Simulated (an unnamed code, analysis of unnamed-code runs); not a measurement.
# Optical absorption band of the F+ centre in CaO (HSE06 on PBE structures)

How near does this set-up come to the measured optical absorption band? Subject: F+ centre in CaO. Set-up: HSE06 on PBE structures, 32-site cell, PBE lattice, 420 eV, k: the zone centre alone. The model is a cell of 32 host atoms with 1 O taken out. The excitation energy is a difference of total energies with one electron moved up within one spin channel. Exact exchange opens the gap, stiffens bonds and lessens the self-interaction error, at many times the cost.

What was measured. Vertical absorption energy: 3.7 eV, by optical absorption (quoted in “Electronic Structure of the F Center in the Alkaline Earth Oxides”, 1976, T. M. Wilson and R. F. Wood, quoting earlier work (1968)). The runs below try to reproduce this.

Main program and level: unnamed code; plane-wave PAW DFT, PBE; relaxation of all atoms of a defect supercell.

## 1. The structure

The cell holds 31 atoms: 16 Ca and 15 O. Its edges and angles: a = 8.367 Å, b = 8.367 Å, c = 8.367 Å, α = 109.5°, β = 109.5°, γ = 109.5°. It derives from CaO (space group Fm-3m). Nearest the centre at fractional (0.500, 0.500, 0.500): Ca7 at 2.42 Å, Ca6 at 2.42 Å, Ca15 at 2.42 Å, Ca16 at 2.42 Å, Ca12 at 2.42 Å, Ca10 at 2.42 Å, O18 at 3.42 Å, O20 at 3.42 Å. The cell carries charge +1.

The host's primitive cell comes from a first run (plane-wave PAW DFT, PBE; relaxation of the host's cell and atoms): vectors of 3.416, 3.416 and 3.416 Å. That is 14.09 Å³ an atom. The supercell is built on it.

## 2. Relaxation, charge +1

Every later number rests on the structure around the defect, so the atoms are relaxed at the host's lattice first.

File relax/input.yaml:

```yaml
relax:
  f_tol: 0.02
  max_steps: 80
  escape_saddle: false
crystal:
  lattice:
    - [-4.83077861, 4.83077861, 4.83077861]
    - [4.83077861, -4.83077861, 4.83077861]
    - [4.83077861, 4.83077861, -4.83077861]
  atoms:
    - { symbol: Ca, position: [0.0, 0.0, 0.0] }
    - { symbol: Ca, position: [0.0, 0.25, 0.75] }
    - { symbol: Ca, position: [0.0, 0.5, 0.5] }
    - { symbol: Ca, position: [0.0, 0.75, 0.25] }
    - { symbol: Ca, position: [0.25, 0.0, 0.75] }
    - { symbol: Ca, position: [0.25, 0.25, 0.5] }
    - { symbol: Ca, position: [0.25, 0.5, 0.25] }
    - { symbol: Ca, position: [0.25, 0.75, 0.0] }
    - { symbol: Ca, position: [0.5, 0.0, 0.5] }
    - { symbol: Ca, position: [0.5, 0.25, 0.25] }
    - { symbol: Ca, position: [0.5, 0.5, 0.0] }
    - { symbol: Ca, position: [0.5, 0.75, 0.75] }
    - { symbol: Ca, position: [0.75, 0.0, 0.25] }
    - { symbol: Ca, position: [0.75, 0.25, 0.0] }
    - { symbol: Ca, position: [0.75, 0.5, 0.75] }
    - { symbol: Ca, position: [0.75, 0.75, 0.5] }
    - { symbol: O, position: [0.0, 0.0, 0.5] }
    - { symbol: O, position: [0.0, 0.25, 0.25] }
    - { symbol: O, position: [0.0, 0.5, 0.0] }
    - { symbol: O, position: [0.0, 0.75, 0.75] }
    - { symbol: O, position: [0.25, 0.0, 0.25] }
    - { symbol: O, position: [0.25, 0.25, 0.0] }
    - { symbol: O, position: [0.25, 0.5, 0.75] }
    - { symbol: O, position: [0.25, 0.75, 0.5] }
    - { symbol: O, position: [0.5, 0.0, 0.0] }
    - { symbol: O, position: [0.5, 0.25, 0.75] }
    - { symbol: O, position: [0.5, 0.75, 0.25] }
    - { symbol: O, position: [0.75, 0.0, 0.75] }
    - { symbol: O, position: [0.75, 0.25, 0.5] }
    - { symbol: O, position: [0.75, 0.5, 0.25] }
    - { symbol: O, position: [0.75, 0.75, 0.0] }
total_charge: 1
basis:
  ecutwfc: 420
  xc_grid: 2
hamiltonian:
  xc: pbe
kpoints:
  mp_grid: { grid: [1, 1, 1] }
magnetization:
  spin_polarized: true
  initial_magnetization: 1
  spin_locking: { lock_magnetization: hard }
scf:
  occupations: { method: fermi_dirac, width: 0.01 }
  max_iter: 120
output:
  forces: true
checkpoint:
  write: "../relax.run"
  compress: false
  write_wavefunctions: true
  write_every: 100000
```

Launch:

```console
> dft run input.yaml --threads 2 --pin off --max-ram 3768MiB --backend cpu --events-out ev --progress --plain --runs-dir out
```

Numbers of over 12 decimals in the logs are rounded to 6 here.

Output:

```text
[... repeated set-up lines and file paths are left out, and long positions are rounded to six places ...]
Engine: dft, x86_64-unknown-linux-gnu
Pseudopotentials: kind: paw
Pseudopotential: Ca, paw, valence charge 10, recommended cutoff 420 eV (normal), Ca.paw
Pseudopotential: O, paw, valence charge 6, recommended cutoff 420 eV (normal), O.paw
Functional definition: PBE
  parameter kappa = 0.804
  parameter beta = 0.066725
  exchange = pbe_x(kappa = kappa, mu = beta*pi^2/3)
  correlation = pbe_c(beta = beta)
Crystal: 31 atoms, lattice volume = 450.932 Å³
Basis set: ecut = 420 eV, 8781 PW (Γ), exchange–correlation on 120×120×120 points (8 copies of the dense FFT grid, shifted against one another)
Bands: 156, of which v1, the nominal top of the filled ones, is band 125 counted from 1 (124 counted from 0)
Symmetry: 48 space group operations
Space group: Im-3m (ITA 229), of the structure as read, at distance tolerance 7.7e-5 Å
Magnetic group: BNS 229.140 (UNI 1642), of the structure as read, at distance tolerance 7.7e-5 Å
k-points: 1
Non-local potential: Ca, projectors of the file, l = 0: 3, l = 1: 2, l = 2: 2
Non-local potential: O, projectors of the file, l = 0: 2, l = 1: 2, l = 2: 1
PAW form: soft (Blöchl's): semilocal exchange-correlation on the pseudo side does not see the compensation charge
PAW one-centre angular grid: Ca, 110 points (default); XC on 64 Gauss nodes
PAW one-centre angular grid: O, 110 points (default); XC on 64 Gauss nodes
Initial density: superposition of atomic densities (chi_scale 0.1, normalization cell, long waves kept (reshape's long-wave potential 0.23 eV rms))
Starting moments: Σ|m| = 1 μB on 31 of 31 sites
Initial wavefunctions: pseudopotential atomic-orbital guess
Functional: x = pbe(κ = 0.804, μ = 0.219515), c = pbe(β = 0.066725)
SCF iter   1: F=—  HF=-37651.180635 eV  |F-HF|=—  |Δ(HF+E_count)|=         —  Δρ=5.04e-2 (↑5.04e-2 ↓5.00e-2)  dr2=4.46e1  dr2_m=6.09e-2  M=1.000 μB ∫|m|=1.029 μB  β_m=0.30  ethr=3.10e-3  ⟨swp⟩=11.0  Hψ=1658  notcnv=0  defer=9
preconditioner: auto → Resta (q_TF=auto, 2.471 Å⁻¹)  ε∞=3.4  [insulator: Δε(μ)=0.130 eV  Ē_g=16.605 eV  σ=0.010 eV  W_gap=1.00  n_scr=134 (ndim 8)  ℏωp=25.8 eV  f_vac=0.000  D(μ)=0.52/eV (n_scr^D=0)  ε∞_Penn≈3.4]
spin=Collinear: Resta preconditioning applied to the charge; magnetization (m = ρ↑ − ρ↓) channel mixes plain (no charge-response kernel on spin).
SCF iter   2: F=—  HF=-37642.160028 eV  |F-HF|=—  |Δ(HF+E_count)|=    9.02e0  Δρ=1.98e-2 (↑1.84e-2 ↓1.98e-2)  dr2=7.45e0  dr2_m=3.77e-2  M=1.000 μB ∫|m|=1.026 μB  β_m=0.36  ethr=3.10e-3  ⟨swp⟩=3.5  Hψ=616  notcnv=0  defer=48
SCF iter   3: F=—  HF=-37640.818107 eV  |F-HF|=—  |Δ(HF+E_count)|=    1.34e0  Δρ=1.16e-2 (↑1.07e-2 ↓1.16e-2)  dr2=2.58e0  dr2_m=1.53e-2  M=1.000 μB ∫|m|=1.030 μB  β_m=0.58  ethr=2.99e-3  ⟨swp⟩=3.0  Hψ=546  notcnv=0  defer=48
SCF iter   4: F=—  HF=-37640.746221 eV  |F-HF|=—  |Δ(HF+E_count)|=   7.19e-2  Δρ=3.54e-3 (↑3.50e-3 ↓3.54e-3)  dr2=1.77e-1  dr2_m=3.03e-4  M=1.000 μB ∫|m|=1.037 μB  β_m=0.69  ethr=1.04e-3  ⟨swp⟩=2.5  Hψ=531  notcnv=0  defer=48
SCF iter   5: F=—  HF=-37640.821692 eV  |F-HF|=—  |Δ(HF+E_count)|=   7.55e-2  Δρ=2.41e-3 (↑2.41e-3 ↓2.40e-3)  dr2=9.25e-2  dr2_m=1.78e-5  M=1.000 μB ∫|m|=1.041 μB  β_m=0.60  ethr=7.13e-5  ⟨swp⟩=3.0  Hψ=453  notcnv=0  defer=48
SCF iter   6: F=—  HF=-37640.816051 eV  |F-HF|=—  |Δ(HF+E_count)|=   5.64e-3  Δρ=3.32e-4 (↑3.25e-4 ↓3.32e-4)  dr2=1.61e-3  dr2_m=1.10e-5  M=1.000 μB ∫|m|=1.041 μB  β_m=0.80  ethr=3.71e-5  ⟨swp⟩=2.0  Hψ=438  notcnv=0  defer=52
SCF iter   7: F=—  HF=-37640.819006 eV  |F-HF|=—  |Δ(HF+E_count)|=   2.95e-3  Δρ=8.83e-5 (↑8.83e-5 ↓8.71e-5)  dr2=7.61e-5  dr2_m=2.14e-7  M=1.000 μB ∫|m|=1.042 μB  β_m=0.90  ethr=6.45e-7  ⟨swp⟩=2.5  Hψ=521  notcnv=0  defer=52
SCF iter   8: F=—  HF=-37640.819167 eV  |F-HF|=—  |Δ(HF+E_count)|=   1.61e-4  Δρ=1.11e-5 (↑1.11e-5 ↓1.10e-5)  dr2=1.56e-6  dr2_m=7.48e-9  M=1.000 μB ∫|m|=1.042 μB  β_m=0.95  ethr=4.02e-9  ⟨swp⟩=4.0  Hψ=899  notcnv=0
SCF iter   9: F=-37640.819170 eV  HF=-37640.819170 eV  |F-HF|=8.09e-8  |Δ(HF+E_count)|=   2.92e-6  Δρ=2.39e-6 (↑2.39e-6 ↓2.24e-6)  dr2=6.88e-8  dr2_m=2.13e-10  M=1.000 μB ∫|m|=1.042 μB  ethr=6.25e-10  ⟨swp⟩=1.0  Hψ=830  notcnv=0
SCF 1 converged in 9 iterations: F = -37640.819170 eV  dr2 = 6.88e-8
  greatest PAW one-centre occupation: 0.995 electrons in one spin orbital (limit 2), on the Ca atom at site 11 (counted from 0), in its partial waves of l = 0
relax step   1: F+E_penalty+E_count = -37640.81916980 eV  Δ(F+E_penalty+E_count) = +0.000e0 eV  max|allowed force component| = 1.463e0 eV/Å  Δτ_max = 0.0000 Å  (9 SCF iters, dr2 threshold 1.00e-5 eV, accepted)
[... the SCF cycles and remarks between the steps are left out from here to the last step ...]
relax step   2: F+E_penalty+E_count = -37641.01014529 eV  Δ(F+E_penalty+E_count) = -1.910e-1 eV  max|allowed force component| = 1.259e0 eV/Å  Δτ_max = 0.1953 Å  (7 SCF iters, dr2 threshold 1.00e-4 eV, accepted)
relax step   3: F+E_penalty+E_count = -37641.35035844 eV  Δ(F+E_penalty+E_count) = -3.402e-1 eV  max|allowed force component| = 2.388e-1 eV/Å  Δτ_max = 0.0661 Å  (6 SCF iters, dr2 threshold 9.91e-5 eV, accepted)
relax step   4: F+E_penalty+E_count = -37641.36368098 eV  Δ(F+E_penalty+E_count) = -1.332e-2 eV  max|allowed force component| = 1.204e-2 eV/Å  Δτ_max = 0.0189 Å  (6 SCF iters, dr2 threshold 3.56e-6 eV, accepted)
iter 1 solved again at ethr=1.26e-10 eV; its pass at ethr=3.10e-3 eV (dr2=3.14e-7 eV) is discarded
SCF iter   1: F=—  HF=-37641.363681 eV  |F-HF|=—  |Δ(HF+E_count)|=         —  Δρ=4.67e-6 (↑4.67e-6 ↓4.50e-6)  dr2=3.11e-7  dr2_m=5.65e-10  M=1.000 μB ∫|m|=1.036 μB  β_m=0.30  ethr=1.26e-10  ⟨swp⟩=1.0  Hψ=870  notcnv=0  defer=52
iter 2 did not close the SCF: its close was put off for a magnetic moment that had not settled (scf_convergence_deferred on its scf_iter line)
SCF iter   2: F=-37641.363681 eV  HF=-37641.363681 eV  |F-HF|=5.15e-9  |Δ(HF+E_count)|=   6.12e-8  Δρ=1.38e-6 (↑1.38e-6 ↓1.32e-6)  dr2=2.53e-8  dr2_m=3.11e-10  M=1.000 μB ∫|m|=1.036 μB  β_m=0.35  ethr=4.02e-11  ⟨swp⟩=2.0  Hψ=746  notcnv=0
SCF iter   3: F=-37641.363681 eV  HF=-37641.363681 eV  |F-HF|=3.57e-9  |Δ(HF+E_count)|=   1.16e-9  Δρ=7.29e-7 (↑7.03e-7 ↓7.29e-7)  dr2=7.03e-9  dr2_m=1.31e-10  M=1.000 μB ∫|m|=1.036 μB  ethr=1.02e-11  ⟨swp⟩=1.0  Hψ=665  notcnv=0
SCF 5 converged in 3 iterations: F = -37641.363681 eV  dr2 = 7.03e-9
relax step   5: F+E_penalty+E_count = -37641.36368118 eV  Δ(F+E_penalty+E_count) = -2.013e-7 eV  max|allowed force component| = 1.205e-2 eV/Å  Δτ_max = 0.0000 Å  (3 SCF iters, accepted)
NSCF: frozen V_eff on 1 k-points
the band table was solved once a step of the walk had ended and its energy, with any forces and stress, was formed, with the checks that follow a solve (1452 applications of the Hamiltonian). They found nothing against the state; [...]
SCF converged after 3 iterations
Magnetization: 1.0000 μB (125.0000 up, 124.0000 down)
Absolute magnetization: 1.0383 μB (∫|ρ↑−ρ↓|, with the PAW one-centre terms)
Spin contamination: 0.0014 ħ² per cell (⟨S²⟩ above its minimum at these occupations)
Per-site moments (μB) at R_I (Å): [(0.000156311, 0.996376), (0.000880831, 0.996348), (0.000156311, 0.996376), [... 28 left out ...]
Free energy (F): -37641.363681 eV
Harris-Foulkes:  -37641.363681 eV  (|F-HF|=3.57e-9)
Internal energy: -37641.363681 eV  (E = F + TS)
E sigma→0 (E₀):  -37641.363681 eV
Fermi energy:    9.562466 (↑ 9.982851, ↓ 8.822104) eV
--- Per-component energies (eV) ---
  E_band       = -1705.447133
  E_kinetic    = 7106.036519
  E_local      = -14697.210675  (includes V_loc(G=0)·N_el)
  E_nonlocal   = 1733.677013
  E_hartree    = 4950.108850
  E_xc         = -3327.680066
  E_vxc        = -4184.686098  (∫ρ·V_xc dr)
  E_paw        = -16101.384303  (= ΣΔE_a)
  E_vpaw       = -1563.516818  (= ΣTr[D̂ρ^β])
  E_aug_tail   = 0.035892  (compensation charges beyond the density's cutoff)
  E_ewald      = -17304.946911
  E_smearing   = -0.000000  (= −TS)
  E_closure    = 0.000000  (closes the sum)
  E_deformation_potential = 18.671034  (in the stress; not in F)
  Σ components = -37641.363681   (vs F -37641.363681, Δ=0.00e0)
--- Forces (eV/Å), atoms counted from 1 ---
  atom   1  Ca    -0.00000000     0.00000000     0.00000000
  atom   2  Ca     0.00000000    -0.00000000    -0.00000000
  atom   3  Ca    -0.00000000     0.00000000    -0.00000000
  atom   4  Ca    -0.00000000     0.00000000    -0.00000000
  atom   5  Ca     0.00000000    -0.00000000     0.00000000
  atom   6  Ca    -0.00000000     0.00000000    -0.00295093
  atom   7  Ca     0.00000000    -0.00295093     0.00000000
  atom   8  Ca    -0.00000000     0.00000000    -0.00000000
  atom   9  Ca    -0.00000000    -0.00000000    -0.00000000
  atom  10  Ca    -0.00295093    -0.00000000    -0.00000000
  atom  11  Ca    -0.00000000    -0.00000000    -0.00000000
  atom  12  Ca     0.00295093     0.00000000     0.00000000
  atom  13  Ca    -0.00000000     0.00000000    -0.00000000
  atom  14  Ca     0.00000000    -0.00000000     0.00000000
  atom  15  Ca    -0.00000000     0.00295093     0.00000000
  atom  16  Ca    -0.00000000    -0.00000000     0.00295093
  atom  17  O     -0.00000000     0.00000000     0.00000000
  atom  18  O     -0.00000000     0.01204547     0.01204547
  atom  19  O      0.00000000     0.00000000     0.00000000
  atom  20  O      0.00000000    -0.01204547    -0.01204547
  atom  21  O      0.01204547     0.00000000     0.01204547
  atom  22  O      0.01204547     0.01204547    -0.00000000
  atom  23  O     -0.01204547    -0.00000000     0.01204547
  atom  24  O     -0.01204547     0.01204547    -0.00000000
  atom  25  O      0.00000000     0.00000000    -0.00000000
  atom  26  O      0.00000000    -0.01204547     0.01204547
  atom  27  O     -0.00000000     0.01204547    -0.01204547
  atom  28  O     -0.01204547    -0.00000000    -0.01204547
  atom  29  O      0.01204547    -0.01204547     0.00000000
  atom  30  O      0.01204547     0.00000000    -0.01204547
  atom  31  O     -0.01204547    -0.01204547     0.00000000
  max |Σ_I F_I| component: 6.94e-18 eV/Å
--- Band table (eV) ---
  k-point 0 ↑: bands = ["-30.3758", "-30.3234", "-30.3234", "-30.3234", [... 148 left out ...] "14.6428", "14.7106", "14.7106", "15.0560"]
  k-point 0 ↓: bands = ["-30.3586", "-30.2978", "-30.2978", "-30.2965", [... 148 left out ...] "14.6771", "14.7202", "14.7202", "15.0780"]
--- Relaxed structure (5 steps of the walk, 5 accepted, 0 SCFs on fresh bases) ---
  F+E_penalty+E_count = -37641.36368118 eV   max|allowed force component| = 1.205e-2 eV/Å
  atoms:
    - { symbol: Ca, position: [1.143901242311995e-19, 2.707715598890421e-19, 2.476039397915839e-19] }
    - { symbol: Ca, position: [0.0, 0.250000, 0.75] }
    - { symbol: Ca, position: [1.143901242311997e-19, 0.5, 0.5] }
    - { symbol: Ca, position: [0.0, 0.75, 0.250000] }
    - { symbol: Ca, position: [0.250000, 0.0, 0.75] }
    - { symbol: Ca, position: [0.238585, 0.238585, 0.5] }
    - { symbol: Ca, position: [0.238585, 0.5, 0.238585] }
    - { symbol: Ca, position: [0.250000, 0.75, 0.0] }
    - { symbol: Ca, position: [0.5, 2.707715598890418e-19, 0.5] }
    - { symbol: Ca, position: [0.5, 0.238585, 0.238585] }
    - { symbol: Ca, position: [0.5, 0.5, 2.4760393979158377e-19] }
    - { symbol: Ca, position: [0.500000, 0.761415, 0.761415] }
    - { symbol: Ca, position: [0.75, 0.0, 0.250000] }
    - { symbol: Ca, position: [0.75, 0.250000, 0.0] }
    - { symbol: Ca, position: [0.761415, 0.500000, 0.761415] }
    - { symbol: Ca, position: [0.761415, 0.761415, 0.5] }
    - { symbol: O, position: [0.0, 0.0, 0.5] }
    - { symbol: O, position: [0.002651, 0.251326, 0.251326] }
    - { symbol: O, position: [0.0, 0.5, 0.0] }
    - { symbol: O, position: [-0.002651, 0.748674, 0.748674] }
    - { symbol: O, position: [0.251326, 0.002651, 0.251326] }
    - { symbol: O, position: [0.251326, 0.251326, 0.002651] }
    - { symbol: O, position: [0.251326, 0.500000, 0.748674] }
    - { symbol: O, position: [0.251326, 0.748674, 0.500000] }
    - { symbol: O, position: [0.5, 0.0, 0.0] }
    - { symbol: O, position: [0.500000, 0.251326, 0.748674] }
    - { symbol: O, position: [0.5, 0.748674, 0.251326] }
    - { symbol: O, position: [0.748674, -0.002651, 0.748674] }
    - { symbol: O, position: [0.748674, 0.251326, 0.500000] }
    - { symbol: O, position: [0.748674, 0.5, 0.251326] }
    - { symbol: O, position: [0.748674, 0.748674, -0.002651] }
```

The job ended after 17 s (2 threads of Intel Xeon Platinum 8488C (Sapphire Rapids), shared host; peak memory 0.8 GiB; 33 s of CPU time).

Step by step:

```
step  energy less that of the first step (eV)  largest force component (eV/Å)
   1                                   0.0000                          1.4628
   2                                  -0.1910                          1.2591
   3                                  -0.5312                          0.2388
   4                                  -0.5445                          0.0120
   5                                  -0.5445                          0.0120
```

The run keeps the 48 symmetry operations that it works with, so distortions that break them were not tested.

The atoms that moved most (Å):

```
atom      dx      dy      dz  length
Ca16   0.000   0.000   0.110   0.110
Ca12   0.110   0.000   0.000   0.110
Ca15   0.000   0.110   0.000   0.110
 Ca6   0.000   0.000  -0.110   0.110
Ca10  -0.110   0.000   0.000   0.110
 Ca7   0.000  -0.110   0.000   0.110
 O21   0.013   0.000   0.013   0.018
 O22   0.013   0.013   0.000   0.018
```

The relaxed structure:

```xyz
31
Lattice="-4.8308 4.8308 4.8308 4.8308 -4.8308 4.8308 4.8308 4.8308 -4.8308" Properties=species:S:1:pos:R:3 pbc="T T T"
Ca    0.0000    0.0000    0.0000
Ca    4.8308    2.4154   -2.4154
Ca    4.8308    0.0000    0.0000
Ca    4.8308   -2.4154    2.4154
Ca    2.4154    4.8308   -2.4154
Ca    2.4154    2.4154   -0.1103
Ca    2.4154   -0.1103    2.4154
Ca    2.4154   -2.4154    4.8308
Ca    0.0000    4.8308    0.0000
Ca   -0.1103    2.4154    2.4154
Ca    0.0000    0.0000    4.8308
Ca    4.9411    2.4154    2.4154
Ca   -2.4154    4.8308    2.4154
Ca   -2.4154    2.4154    4.8308
Ca    2.4154    4.9411    2.4154
Ca    2.4154    2.4154    4.9411
O     2.4154    2.4154   -2.4154
O     2.4154    0.0128    0.0128
O     2.4154   -2.4154    2.4154
O     7.2462   -0.0128   -0.0128
O     0.0128    2.4154    0.0128
O     0.0128    0.0128    2.4154
O     4.8180    2.4154    0.0128
O     4.8180    0.0128    2.4154
O    -2.4154    2.4154    2.4154
O     2.4154    4.8180    0.0128
O     2.4154    0.0128    4.8180
O    -0.0128    7.2462   -0.0128
O     0.0128    4.8180    2.4154
O     0.0128    2.4154    4.8180
O    -0.0128   -0.0128    7.2462
```

The atoms nearest to the centre after the run:

```
atom  distance (Å)
 Ca7         2.526
 Ca6         2.526
Ca10         2.526
Ca15         2.526
Ca12         2.526
Ca16         2.526
 O20         3.398
 O18         3.398
 O28         3.398
 O22         3.398
 O31         3.398
 O21         3.398
 O30         3.398
 O23         3.398
 O26         3.398
 O29         3.398
```

This step gave:

```
free energy                           : -37641.3637 eV
total moment                          : 1 μB
integral of the absolute spin density : 1.038 μB
spin contamination                    : 0.001439
```

(Part 1 of 2 ends here.)

[Logs are printed without paths, hosts, clocks, repeated set-up lines and the standing remarks that a program may print on its own settings, such as how far it seeks lower states.]

[Hosts, paths, dates, database ids (printed as entryN), source tags and the programs' standing remarks are cut or masked in the printed files.]

[For some hosts the program warned that the k-mesh of the response run may be too coarse for force constants and the static dielectric constant; such warnings are not shown here.]
